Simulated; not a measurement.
Structures of KGe$_{3}$: which is lowest?

Plane-wave DFT with scalar-relativistic PAW potentials, cutoff 420 eV, Γ-centred meshes chosen by cell and gap, Gaussian smearing with energies taken to zero width. Every cell was relaxed (cell and atoms) in a run of its own, within the symmetry of its start. Functional: PBE.

Relaxed structures (starts from databases or built by putting these elements on another compound's sites):
A. I4/mmm, 4 atoms in the computed cell, a = 4.526 Å, c = 8.999 Å; sites (symmetry × multiplicity) K 4/mmm × 2, Ge -4m2 × 4 + 4/mmm × 2; start: built
B. Fm-3m, 4 atoms in the computed cell, a = 7.187 Å; sites (symmetry × multiplicity) K m-3m × 4, Ge -43m × 8 + m-3m × 4; start: built

Q: Rank them by energy. Could pressure change the order?

A:
```csv
structure,group,E − E(lowest) (meV/atom),V (Å³/atom),gap on mesh (eV)
A,I4/mmm,0.0,23.05,0.00
B,Fm-3m,29.7,23.21,0.00
```

A is lowest, 30 meV/atom under B. The lowest is also the densest of these, so pressure wouldn't bring one of the others in at first order. Other structures may lie lower than all of these, and vibrations aren't counted.

Of two timed runs behind this (PBE cell relaxation; inputs of 4 atoms), the shorter needed 44 s of wall time and the longer 8.2 min, on one thread of Intel Xeon Platinum 8259CL (Skylake/Cascade Lake). The hosts were shared, so the times are rough. The program was a development build.
